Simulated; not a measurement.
**Structures of Zn$_{3}$B: which is lowest?**

Plane-wave DFT with scalar-relativistic PAW potentials, cutoff 420 eV, Γ-centred meshes chosen by cell and gap, Gaussian smearing with energies taken to zero width. Every cell was relaxed (cell and atoms) in a run of its own, within the symmetry of its start. Functional: PBE.

Relaxed structures (starts from databases or built by putting these elements on another compound's sites):
A. P6_3/mmc, 8 atoms in the computed cell, a = 4.319 Å, c = 6.657 Å; sites (symmetry × multiplicity) Zn -6m2 × 2 + 3m. × 4, B -6m2 × 2; start: built
B. Pm-3m, 4 atoms in the computed cell, a = 4.096 Å; sites (symmetry × multiplicity) Zn 4/mm.m × 3, B m-3m × 1; start: built

Task: Rank them by energy. Could pressure change the order?

Result:
| structure | group | E − E(lowest) (meV/atom) | V (Å³/atom) | gap on mesh (eV) |
| --- | --- | --- | --- | --- |
| B | Pm-3m | 0.0 | 17.18 | 0.00 |
| A | P6_3/mmc | 243 | 13.44 | 0.00 |

B is lowest, 243 meV/atom under A. A is denser by 3.74 Å³/atom, so pressure favours it: ΔE/ΔV, with ΔE in eV and 1 eV/Å³ = 160.2 GPa, gives about 10 GPa for equal enthalpy if both cells were rigid, a rough figure since the two compress differently. Other structures may lie lower than all of these, and vibrations aren't counted.

Time and hardware: of two timed runs behind this (PBE cell relaxation; inputs of 4 to 8 atoms), the shorter took 19 s of wall time and the longer 2.7 min, on one thread of Arm Neoverse V1. Launch command: `dft run input.yaml --threads 1 --pin off --max-ram 2560MiB --backend cpu --events-out ev --progress --plain --runs-dir out`. The hosts were shared, so the times are rough. The program was a development build.
